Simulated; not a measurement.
Input

```yaml
crystal:
  lattice:
    - [2.5508940649, 0.0, 0.0]
    - [0.0, 2.5508940649, 0.0]
    - [0.0, 0.0, 2.5508940649]
  atoms:
    - { symbol: Rh, position: [0.0, 0.0, 0.0] }
hamiltonian:
  xc: revpbe
  pseudopotentials:
    kind: paw
    paw:
      Rh: "pseudopotentials/Rh.paw"
basis:
  ecutwfc: 420
  fft_grid_basis: typed
kpoints:
  mp_grid: { grid: [14, 14, 14], shift: [0, 0, 0] }
magnetization:
  spin_polarized: false
scf:
  occupations: { method: fermi_dirac, width: 0.1 }
  lower_state_search: "off"
output:
  stress: true
  write_density: true
  write_potential: true
  elf: true
  volumetric_format: npy
```

and its output:

```
Engine: dft, aarch64-unknown-linux-gnu
Pseudopotentials: kind: paw
Pseudopotential: Rh, paw, valence charge 17, recommended cutoff 420 eV (normal) 
Functional definition: revPBE
  parameter kappa = 1.245
  parameter beta = 0.06672455060314922
  exchange = pbe_x(kappa = kappa, mu = beta*pi^2/3)
  correlation = pbe_c(beta = beta)
Crystal: 1 atoms, lattice volume = 16.599 Å³
Basis set: ecut = 420 eV, 341 PW (Γ)
Bands: 13, of which v1, the nominal top of the filled ones, is band 9 counted from 1 (8 counted from 0)
Symmetry: 48 space group operations
Space group: Pm-3m (ITA 221), of the structure as read, at distance tolerance 2.6e-5 Å
k-points: 120 of 2744
Non-local potential: Rh, projectors of the file, l = 0: 3, l = 1: 2, l = 2: 2, l = 3: 1
PAW form: soft (Blöchl's): semilocal exchange-correlation on the pseudo side does not see the compensation charge
PAW frozen core: Rh, regenerated for the run's functional, and the local potential with it (the file was generated under x = pbe(κ = 0.804, μ = 0.2195149727645171), c = pbe(β = 0.06672455060314922))
PAW one-centre angular grid: Rh, 590 points (default); XC on 64 Gauss nodes
Initial density: superposition of atomic densities (neutral atoms: chi_scale 0, normalization atom), corrected by the library's trained network
Initial wavefunctions: pseudopotential atomic-orbital guess
Functional: x = revpbe(κ = 1.245, μ = 0.2195149727645171), c = pbe(β = 0.06672455060314922)
SCF iter   1: F=—  HF=-6407.481163 eV  |F-HF|=—  |Δ(HF+E_count)|=         —  Δρ=8.50e-3  dr2=1.05e-2  ethr=1.77e-3  ⟨swp⟩=4.8  Hψ=8336  notcnv=0
SCF iter   2: F=—  HF=-6407.479397 eV  |F-HF|=—  |Δ(HF+E_count)|=   1.77e-3  Δρ=3.48e-3  dr2=1.45e-3  ethr=6.16e-5  ⟨swp⟩=1.0  Hψ=2520  notcnv=0
SCF iter   3: F=—  HF=-6407.479295 eV  |F-HF|=—  |Δ(HF+E_count)|=   1.03e-4  Δρ=7.46e-4  dr2=3.06e-5  ethr=8.51e-6  ⟨swp⟩=2.3  Hψ=2020  notcnv=0
SCF iter   4: F=—  HF=-6407.479331 eV  |F-HF|=—  |Δ(HF+E_count)|=   3.62e-5  Δρ=6.51e-5  dr2=5.72e-7  ethr=1.80e-7  ⟨swp⟩=2.2  Hψ=2267  notcnv=0
iter 5 did not close the SCF: its close was put off for the readings that it lacked (scf_convergence_deferred on its scf_iter line)
SCF iter   5: F=-6407.479331 eV  HF=-6407.479331 eV  |F-HF|=8.43e-9  |Δ(HF+E_count)|=   1.20e-7  Δρ=9.67e-6  dr2=1.39e-8  ethr=3.36e-9  ⟨swp⟩=2.0  Hψ=2089  notcnv=0
SCF iter   6: F=-6407.479331 eV  HF=-6407.479331 eV  |F-HF|=4.37e-11  |Δ(HF+E_count)|=   2.00e-9  Δρ=8.69e-7  dr2=9.03e-11  ethr=8.17e-11  ⟨swp⟩=4.7  Hψ=7802  notcnv=0
SCF 1 converged in 6 iterations: F = -6407.479331 eV  dr2 = 9.03e-11
SCF converged after 6 iterations
Free energy (F): -6407.479331 eV
Harris-Foulkes:  -6407.479331 eV  (|F-HF|=4.37e-11)
Internal energy: -6407.422216 eV  (E = F + TS)
E sigma→0 (E₀):  -6407.450773 eV
Entropy (-TS):   -0.057116 eV (-57.116 meV/atom)
Fermi energy:    17.691282 eV
--- Per-component energies (eV) ---
  E_band       = -156.440885
  E_kinetic    = 572.791376
  E_local      = -1880.130272  (includes V_loc(G=0)·N_el)
  E_nonlocal   = 356.755592
  E_hartree    = 671.683243
  E_xc         = -220.836696
  E_vxc        = -276.813233  (∫ρ·V_xc dr)
  E_paw        = -3593.245236  (= ΣΔE_a)
  E_vpaw       = -272.411314  (= ΣTr[D̂ρ^β])
  E_aug_tail   = 0.000936  (compensation charges beyond the density's cutoff)
  E_ewald      = -2314.366295
  E_core_change = -0.074863  (= ΣΔE_core)
  E_smearing   = -0.057116  (= −TS)
  E_closure    = 0.000000  (closes the sum)
  Σ components = -6407.479331   (vs F -6407.479331, Δ=0.00e0)
--- Stress (GPa, compression-positive) ---
       -0.189864       0.000000       0.000000
       -0.000000      -0.189864       0.000000
        0.000000       0.000000      -0.189864
  P = ⅓ Tr σ = -0.1899 GPa (-1.899 kbar)
--- Band table (eV; the first three rows and the last of 120) ---
  k-point 0: bands = ["-60.7223", "-28.2634", "-28.2634", "-28.2634", "11.1015", "12.7520", "12.7520", "18.4035", "18.4035", "18.4035", "34.3143", "34.3143", "34.3143"]
  k-point 1: bands = ["-60.7187", "-28.2971", "-28.2606", "-28.2606", "11.2449", "12.7799", "12.8822", "18.2837", "18.2837", "18.4129", "33.3272", "34.5634", "34.5634"]
  k-point 2: bands = ["-60.7085", "-28.3911", "-28.2527", "-28.2527", "11.6270", "12.8590", "13.2949", "17.9622", "17.9622", "18.4393", "31.3401", "35.2646", "35.2646"]
  k-point 119: bands = ["-60.5063", "-28.7678", "-28.7678", "-28.7678", "13.4092", "13.4092", "13.4092", "20.0344", "20.0344", "27.8922", "29.5966", "29.5966", "29.5966"]
```

Timing: the revPBE equation of state behind this took 1 s of wall time on 2 threads (processor not recorded). The program was a development build.
